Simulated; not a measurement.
**VF2 in the CdI2-type structure**

Level of theory: DFT, PBE, scalar-relativistic, collinear spin; plane waves to 420 eV with PAW datasets, Γ-centred 12×12×8 mesh, 0.05 eV Gaussian smearing. The datasets are the program's generated set soft_2.

```yaml
crystal:
  lattice:
    - [3.28897, 0.00000, 0.00000]
    - [-1.64449, 2.84833, 0.00000]
    - [0.00000, 0.00000, 4.88448]
  atoms:
    - { symbol: V, position: [0.00000, 0.00000, 0.00000] }
    - { symbol: F, position: [0.33333, 0.66667, 0.18768] }
    - { symbol: F, position: [0.66667, 0.33333, 0.81232] }
```

This is a trial structure; measured cells of the compound in the Crystallography Open Database are in space group P42/mnm.

The geometry is fixed. Moments are started on V in several ways. q is the propagation vector of an order in a doubled cell, in units of this cell's reciprocal vectors; doubled cells take an equivalent mesh or are counted from a ferromagnetic run in the same cell, unless said otherwise. Energies count from the first row, the state in which the cell was relaxed.

The starts:
- ferromagnetic
- no spin polarisation
- antiparallel, q = (0, 0, 1/2)
- antiparallel, q = (0, 1/2, 0)
- antiparallel, q = (0, 1/2, 1/2)
- small parallel moments

**Question.** Which start ends lowest, and how far above it lies the solution without spin polarisation?

**Answer.** Lowest: antiparallel, q = (0, 1/2, 1/2), though «antiparallel, q = (0, 1/2, 0)» and «antiparallel, q = (0, 0, 1/2)» and «ferromagnetic» and «small parallel moments (which grew into the full parallel moments)» lie within 4.1 meV/atom, too near to part. Without spin polarisation the energy is 577 meV/atom higher.

```tsv
start	largest typed moment (μB)	ΔE (meV/atom)	gap on the mesh (eV)	P (GPa)	final spin moments (μB)
ferromagnetic	2.48	0.0	1.31	0.0	V 2.25
no spin polarisation	0.00	573.3	metal	-3.8	none
antiparallel, q = (0, 0, 1/2)	3.00	-0.5	1.47	0.0	V 2.25, -2.25
antiparallel, q = (0, 1/2, 0)	3.00	-3.5	1.42	-0.1	V 2.23, -2.23
antiparallel, q = (0, 1/2, 1/2)	3.00	-4.1	1.50	-0.2	V 2.23, -2.23
small parallel moments	0.50	0.0	1.31	0.0	V 2.25
```

The atoms aren't at rest in: no spin polarisation (forces up to 0.58 eV/Å); antiparallel, q = (0, 1/2, 0) (forces up to 0.13 eV/Å); antiparallel, q = (0, 1/2, 1/2) (forces up to 0.12 eV/Å), so relaxing would lower these rows.

The cell was relaxed in the state of the first row, and its shape doesn't suit: antiparallel, q = (0, 1/2, 0) (uneven stress of 1.0 GPa); antiparallel, q = (0, 1/2, 1/2) (uneven stress of 1.0 GPa).

Without spin polarisation the pressure is 3.7 GPa lower than in the lowest state, so the magnetic solution wants the larger cell.

Only orders that fit these small cells were tried, so the real crystal's order may be another.

Semilocal functionals underestimate band gaps, commonly by a third or more. Site moments are of spin, integrated over atomic spheres. The structure is built of weakly bound layers, and this functional has no dispersion term, so their spacing and all that hangs on it (volume, the soft elastic constants, low modes, dielectric constants) are poorly given.

Wall times, where recorded: PBE cell relaxation (3 atoms), 14 s; PBE single point (5 runs, 3 to 6 atoms), 2.7 to 76 s each. They ran on 2 threads of Arm Neoverse V2. Launch command: `dft run input.yaml --threads 2 --pin off --max-ram 2662MiB --backend cpu --events-out ev --progress --plain --runs-dir out`. The times give a sense of scale, and aren't a controlled comparison. The hosts were shared, so the times are rough. The program was a development build.
